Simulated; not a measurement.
# Formation energy of NaAu₂ (C15 type)

```
CELL_PARAMETERS angstrom
0.00000 3.96854 3.96854
3.96854 0.00000 3.96854
3.96854 3.96854 0.00000
ATOMIC_POSITIONS crystal
Na 0.12500 0.12500 0.12500
Na 0.87500 0.87500 0.87500
Au 0.50000 0.50000 0.50000
Au 0.50000 0.50000 0.00000
Au 0.50000 0.00000 0.50000
Au 0.00000 0.50000 0.50000
```

The cell comes from a relaxation on PAW files under the same functional, begun from a prototype that needn't be the stable phase.

Computed with an electronic-structure code; functional PBE, scalar-relativistic. Settings: a Γ-centred 7×7×7 k mesh, Fermi–Dirac smearing of 0.05 eV, no spin polarisation. Methods: LAPW: all electrons, basis error target 1 meV/atom; PAW: frozen-core files, cutoff 420 eV.

The elements are taken as Au fcc, Na bcc, each relaxed on PAW files under the same functional and computed by the same method as the compound; zero-point and thermal terms are left out.

Spin–orbit coupling is left out, which matters for the heavy atoms.

(1) What is the formation energy by LAPW, and how far do the other methods lie from it?

(2) Give the LAPW value for one formula unit in kJ/mol.

(3) What Bader charges does the PAW density give?

## Answers

(1) -0.378 eV/atom; PAW -0.1 meV/atom. The compound is bound against these elements; other compounds of the system weren't compared.

(2) -0.378 eV/atom × 3 atoms × 96.485 kJ/(mol·eV) = -109.4 kJ/mol, at zero temperature and without zero-point motion.

(3) Na1 +0.81 e, Au3 -0.40 e.

Run times: of two timed runs behind this (inputs of 6 atoms), the shorter took 12 s of wall time and the longer 60 s, on 2 threads of Intel Xeon 6975P-C (Granite Rapids). Launch command: `dft run input.yaml --threads 2 --pin off --max-ram 5120MiB --backend cpu --events-out ev --progress --plain --runs-dir out`. The hosts were shared, and the program was a development build.
